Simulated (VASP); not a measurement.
# MnS2: band structure with PW91

The system is MnS2.

```
Mn S
1.0
     0.00000    2.85215    2.85215
     2.85215    0.00000    2.85215
     2.85215    2.85215    0.00000
Mn S
1 2
Direct
  0.00000 0.00000 0.00000
  0.25000 0.25000 0.25000
  0.75000 0.75000 0.75000
```

Measurements of this composition are mostly on another form, of space group No. 205.

```json
{
  "Program": "VASP 6.6.1",
  "Task": "band structure",
  "Functional": "PW91",
  "Potentials or basis": "VASP PAW PBE potentials, release 64 (Mn_pv, S)",
  "Cutoff": "520 eV",
  "k mesh": "6 × 6 × 6",
  "Occupations": "fermi-dirac, width 0.05 eV",
  "Spin": "collinear spin, ferromagnetic start",
  "Starting moments": "[4.0, 0.0, 0.0] μB",
  "Further INCAR settings": "ALGO = Normal; EDIFF = 1e-06"
}
```

The pressure is -6.4 GPa, the band gap along the path is none (metal or under the smearing width) and the net moment is 0.89 μB per cell. The site moments are Mn +0.96; S -0.04 μB. The valence electrons inside the program's atomic spheres are Mn 11.65; S 3.61.

Levels at the corners of the path, in eV from the Fermi level:
Spin up:
```csv
point,band 9,band 10,band 11,band 12,band 13,band 14,band 15,band 16,band 17,band 18
Γ,-1.48,-1.48,-0.31,-0.31,-0.31,1.50,1.50,1.50,4.38,4.38
X,-2.17,-2.17,-1.39,-1.03,0.00,1.67,2.44,2.44,3.53,8.15
X,-2.17,-2.17,-1.39,-1.03,0.00,1.67,2.44,2.44,3.53,8.15
W,-3.59,-2.12,-1.10,-0.80,0.44,0.44,1.25,2.86,5.70,6.05
W,-3.59,-2.12,-1.10,-0.80,0.44,0.44,1.25,2.86,5.70,6.05
K,-2.72,-2.12,-1.08,-0.95,0.15,0.54,1.88,2.17,4.73,8.28
K,-2.72,-2.12,-1.08,-0.95,0.15,0.54,1.88,2.17,4.73,8.28
Γ,-1.48,-1.48,-0.31,-0.31,-0.31,1.50,1.50,1.50,4.38,4.38
Γ,-1.48,-1.48,-0.31,-0.31,-0.31,1.50,1.50,1.50,4.38,4.38
L,-3.18,-3.18,-2.84,-1.22,-1.22,0.08,1.49,1.49,7.83,8.09
L,-3.18,-3.18,-2.84,-1.22,-1.22,0.08,1.49,1.49,7.83,8.09
U,-2.72,-2.12,-1.08,-0.95,0.15,0.54,1.88,2.17,4.73,8.28
U,-2.72,-2.12,-1.08,-0.95,0.15,0.54,1.88,2.17,4.73,8.28
W,-3.59,-2.12,-1.10,-0.80,0.44,0.44,1.25,2.86,5.70,6.05
W,-3.59,-2.12,-1.10,-0.80,0.44,0.44,1.25,2.86,5.70,6.05
L,-3.18,-3.18,-2.84,-1.22,-1.22,0.08,1.49,1.49,7.83,8.09
L,-3.18,-3.18,-2.84,-1.22,-1.22,0.08,1.49,1.49,7.83,8.09
K,-2.72,-2.12,-1.08,-0.95,0.15,0.54,1.88,2.17,4.73,8.28
U,-2.72,-2.12,-1.08,-0.95,0.15,0.54,1.88,2.17,4.73,8.28
X,-2.17,-2.17,-1.39,-1.03,0.00,1.67,2.44,2.44,3.53,8.15
```
Spin down:
```tsv
point	band 7	band 8	band 9	band 10	band 11	band 12	band 13	band 14	band 15	band 16
Γ	-5.30	-5.30	-0.52	-0.52	-0.34	-0.34	-0.34	2.04	2.04	2.04
X	-5.53	-5.53	-1.78	-1.78	-0.58	0.05	0.65	1.61	2.64	2.64
X	-5.53	-5.53	-1.78	-1.78	-0.58	0.05	0.65	1.61	2.64	2.64
W	-6.59	-3.49	-3.49	-1.71	-0.08	0.17	0.96	0.96	1.19	3.05
W	-6.59	-3.49	-3.49	-1.71	-0.08	0.17	0.96	0.96	1.19	3.05
K	-5.41	-5.13	-2.43	-1.80	-0.18	0.10	0.60	0.80	2.18	2.34
K	-5.41	-5.13	-2.43	-1.80	-0.18	0.10	0.60	0.80	2.18	2.34
Γ	-5.30	-5.30	-0.52	-0.52	-0.34	-0.34	-0.34	2.04	2.04	2.04
Γ	-5.30	-5.30	-0.52	-0.52	-0.34	-0.34	-0.34	2.04	2.04	2.04
L	-4.36	-3.68	-3.19	-3.19	-2.88	-0.31	-0.31	0.67	2.09	2.09
L	-4.36	-3.68	-3.19	-3.19	-2.88	-0.31	-0.31	0.67	2.09	2.09
U	-5.41	-5.13	-2.43	-1.80	-0.18	0.10	0.60	0.80	2.18	2.34
U	-5.41	-5.13	-2.43	-1.80	-0.18	0.10	0.60	0.80	2.18	2.34
W	-6.59	-3.49	-3.49	-1.71	-0.08	0.17	0.96	0.96	1.19	3.05
W	-6.59	-3.49	-3.49	-1.71	-0.08	0.17	0.96	0.96	1.19	3.05
L	-4.36	-3.68	-3.19	-3.19	-2.88	-0.31	-0.31	0.67	2.09	2.09
L	-4.36	-3.68	-3.19	-3.19	-2.88	-0.31	-0.31	0.67	2.09	2.09
K	-5.41	-5.13	-2.43	-1.80	-0.18	0.10	0.60	0.80	2.18	2.34
U	-5.41	-5.13	-2.43	-1.80	-0.18	0.10	0.60	0.80	2.18	2.34
X	-5.53	-5.53	-1.78	-1.78	-0.58	0.05	0.65	1.61	2.64	2.64
```

Run time: 2.9 min on 1 thread of Intel(R) Xeon(R) Platinum 8259CL CPU @ 2.50GHz (Skylake/Cascade Lake), with other jobs on the host, peak memory 0.2 GiB.

Caveat: the PAW data sets were made with another functional, which shifts forces and pressure a little; the moment fell far below its start of 4 μB, so a state of higher moment may lie lower in energy; a cell with one magnetic atom can't hold antiferromagnetic order, which such compounds often take; semilocal functionals often make such compounds metallic where correlation or magnetic order opens a gap, which also shifts bond lengths.
